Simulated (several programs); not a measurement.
**ZrSSe (Janus 1T monolayer) from semi-empirical methods to plane-wave DFT**

ZrSSe as a Janus 1T monolayer, relaxed with r2SCAN in the unnamed code, was computed with several methods. In-plane lattice: a = 3.751 Å, b = 3.751 Å, γ = 120.0°; thickness between the outer nuclei 2.99 Å. Around Zr lie 3 S at 2.57 Å and 3 Se at 2.70 Å; around S lie 3 Zr at 2.57 Å; around Se lie 3 Zr at 2.70 Å. Simulation only: spin-unpolarised, and no claim that this is the phase found in nature.

```xyz
3
Lattice="3.7508 0.0000 0.0000 -1.8754 3.2483 0.0000 0.0000 0.0000 30.6255" Properties=species:S:1:pos:R:3 pbc="T T F"
Zr    0.0000    0.0000    9.0783
S     0.0000    2.1655   10.4570
Se    1.8754    1.0828    7.4647
```
Two periodic directions, a and b.

Gaps and times are for a single point on this cell. Times are rough, from shared hosts (AMD EPYC 7R13 Processor; Arm Neoverse V1; NVIDIA H100 80GB HBM3), and each method has its own mesh and cell size. PM6 (MOPAC), PM7 (MOPAC), GFN1-xTB (tblite), GFN2-xTB (tblite) treat a cluster of cells at its zone centre, which samples few k points: where these miss a band edge, the gap comes out too large for that reason alone. Gaps from k meshes are read at a limited set of points (mesh, symmetry points, PBE's band edges), so each method's own least gap may be somewhat smaller. xTB and the PM methods were fitted mostly to molecules, and can miss a solid's gap by electronvolts. Minimal bases can be far off for gaps. Times of the plane-wave ladder aren't listed, since it ran on unlike processors and cards. GLLB-SC's gap includes the derivative discontinuity. d marks a direct gap, i an indirect one (no mark: not told apart), a dash a value that wasn't computed or didn't pass its checks.

| method | kind | gap (eV) | atoms computed | processor time |
| --- | --- | --- | --- | --- |
| GFN1-xTB (tblite) | tight binding | 0.65 | cluster | – |
| GFN2-xTB (tblite) | tight binding | 0.79 | cluster | – |
| light PBE (260 eV and a coarse mesh) | light plane-wave | 0.80 i | 3 | 6 s |
| PM7 (MOPAC) | semi-empirical | 4.08 | cluster | – |
| PM6 (MOPAC) | semi-empirical | 3.43 | cluster | – |
| PBE/single zeta (GPAW) | small basis | 0.88 i | 3 | – |
| PBE+SOC | semilocal | 0.70 i | 3 | – |
| LDA | semilocal | 0.72 i | 3 | – |
| PBE | semilocal | 0.82 i | 3 | – |
| PBE0 | hybrid | 2.19 i | 3 | – |
| LC-ωPBE | hybrid | 5.98 i | 3 | – |
| r2SCANh | hybrid | 1.63 i | 3 | – |
| HSE06 | hybrid | 1.53 i | 3 | – |
| r2SCAN | semilocal | 1.13 i | 3 | – |
| HSE06+SOC | hybrid | 1.40 i | 3 | – |
| GLLB-SC (GPAW) | model potential | 1.75 | 3 | – |

Against HSE06 (1.53 eV) and with closed or daggered gaps left aside, the nearest gap at the points sampled is that of r2SCANh (+0.10 eV) and the farthest that of LC-ωPBE (+4.45 eV). HSE06 is only a yardstick of convenience, and nearness to it can be luck.

Only the rows marked +SOC include spin-orbit coupling.
